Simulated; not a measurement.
Structures of Ta₃F: which is lowest?

Plane-wave DFT with scalar-relativistic PAW potentials, cutoff 420 eV, Γ-centred meshes chosen by cell and gap, Gaussian smearing with energies taken to zero width. Every cell was relaxed (cell and atoms) in a run of its own, within the symmetry of its start. Functional: PBE.

Relaxed structures (starts from databases or built by putting these elements on another compound's sites):
A. P6_3/mmc, 8 atoms in the computed cell, a = 5.747 Å, c = 4.780 Å; sites (symmetry × multiplicity) Ta mm2 × 6, F -6m2 × 2; start: built
B. P6/mmm, 4 atoms in the computed cell, a = 4.654 Å, c = 3.946 Å; sites (symmetry × multiplicity) Ta -6m2 × 2 + 6/mmm × 1, F 6/mmm × 1; start: built

Problem. Rank them by energy. Could pressure change the order?

Solution.
| structure | group | E − E(lowest) (meV/atom) | V (Å³/atom) | gap on mesh (eV) |
| --- | --- | --- | --- | --- |
| A | P6_3/mmc | 0.0 | 17.09 | 0.00 |
| B | P6/mmm | 521 | 18.50 | 0.00 |

A is lowest, 521 meV/atom under B. The lowest is also the densest of these, so pressure wouldn't bring one of the others in at first order. Other structures may lie lower than all of these, and vibrations aren't counted.

Spin-orbit coupling is left out, which matters for the bands of heavy elements.

Run times: of two timed runs behind this (PBE cell relaxation; inputs of 4 to 8 atoms), the shorter took 81 s of wall time and the longer 4.6 min, on one thread of Arm Neoverse V1. Launch command: `dft run input.yaml --threads 1 --pin off --max-ram 2560MiB --backend cpu --events-out ev --progress --plain --runs-dir out`. The hosts were shared, and the program was a development build.
